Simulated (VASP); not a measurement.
# Al₂Pt: band structure

Al₂Pt, Fm-3m (no. 225), 3 atoms in the cell. PBEsol; PAW potentials Pt, Al (PBE set).

What the run is for: bands; Route: KPOINTS_OPT.

## Input

INCAR:
```
SYSTEM = Al2Pt
GGA = PS
ISMEAR = 1
SIGMA = 0.05
LWAVE = .FALSE.
LCHARG = .FALSE.
NBANDS = 34
PREC = Accurate
LASPH = .TRUE.
LREAL = .FALSE.
ALGO = Normal
EDIFF = 1E-6
NELM = 120
GGA_COMPAT = .FALSE.
ENCUT = 480
LMAXMIX = 4
```

KPOINTS:
```
Automatic mesh
0
Gamma
  13 13 13
  0 0 0
```

KPOINTS_OPT:
```
path GXWKGLUWLK,UX
12
line-mode
reciprocal
 0.0000000000  0.0000000000  0.0000000000  G
 0.5000000000  0.0000000000  0.5000000000  X

 0.5000000000  0.0000000000  0.5000000000  X
 0.5000000000  0.2500000000  0.7500000000  W

 0.5000000000  0.2500000000  0.7500000000  W
 0.3750000000  0.3750000000  0.7500000000  K

 0.3750000000  0.3750000000  0.7500000000  K
 0.0000000000  0.0000000000  0.0000000000  G

 0.0000000000  0.0000000000  0.0000000000  G
 0.5000000000  0.5000000000  0.5000000000  L

 0.5000000000  0.5000000000  0.5000000000  L
 0.6250000000  0.2500000000  0.6250000000  U

 0.6250000000  0.2500000000  0.6250000000  U
 0.5000000000  0.2500000000  0.7500000000  W

 0.5000000000  0.2500000000  0.7500000000  W
 0.5000000000  0.5000000000  0.5000000000  L

 0.5000000000  0.5000000000  0.5000000000  L
 0.3750000000  0.3750000000  0.7500000000  K

 0.6250000000  0.2500000000  0.6250000000  U
 0.5000000000  0.0000000000  0.5000000000  X
```

POSCAR:
```
Al2Pt
1.0
    0.0000000000      2.9550000000      2.9550000000
    2.9550000000      0.0000000000      2.9550000000
    2.9550000000      2.9550000000      0.0000000000
Pt Al
1 2
Direct
    0.0000000000      0.0000000000      0.0000000000
    0.7500000000      0.7500000000      0.7500000000
    0.2500000000      0.2500000000      0.2500000000
```

Commands:
```
cat potpaw_PBE.64/Pt/POTCAR potpaw_PBE.64/Al/POTCAR > POTCAR
mpirun -np 1 vasp_std > vasp.out
```

## Result

- Smallest gap over path and mesh (eV): 0.000
- Fermi level (eV): 7.794

Limits: Spin-orbit coupling is off, though it shifts bands of the heavy elements by a tenth of an eV or more.

VASP 6.6.1 took 96 s on 1 core (AMD EPYC 9R45 (Zen 5)), a shared host.
